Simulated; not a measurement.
## Two states of CrCdF6

```
CELL_PARAMETERS angstrom
2.40096 4.36323 0.19989
-2.56138 4.45585 0.11875
0.12754 -2.77177 4.62751
ATOMIC_POSITIONS crystal
Cd 0.50272 0.50017 0.52331
Cr 0.99290 0.99055 0.97872
F 0.21940 0.60708 0.78707
F 0.92655 0.22870 0.79004
F 0.60797 0.92951 0.78419
F 0.79337 0.33041 0.20941
F 0.06969 0.78138 0.25591
F 0.36627 0.08095 0.22628
```

The numbers come from plane-wave PAW DFT: r2SCAN, with U_eff = 1.32 eV on Cr d (all-electron-ortho-atomic projectors), 500 eV, 4×4×4 (shifted by 0, 0.5, 0 steps) k points, fermi-dirac occupations (width 0.1 eV). Nothing was relaxed.

State A: Cr2 up (collinear spin). State B: no moments (no spin polarisation).

Q: Compare the two self-consistent states.

A: State A is lower by 244.4 meV an atom at zero smearing; in free energy at this smearing B lies +233.4 meV an atom from A.

```
state  free energy (meV/atom)  largest moment in a small sphere (μB)  net moment (μB/cell)  gap on mesh (eV)  pressure (GPa)  largest force (eV/Å)
    A                     0.0                                   1.55                  2.00              1.22             2.8                  2.96
    B                   233.4                                   0.00                  0.00              0.25             2.1                  3.57
```

Origin: a strained cell with displaced atoms, so it need not be a known compound. Caveats: an odd or shifted mesh can miss the band edges, so this level's true gap may be smaller; atoms or cell far from equilibrium; the k mesh is coarse if the cell is a metal; the gap is not wide against the smearing.

Of two timed runs behind this (inputs of 8 atoms), the shorter needed 2.3 min of wall time and the longer 3.4 min, on one thread (processor not recorded). The program was a development build.
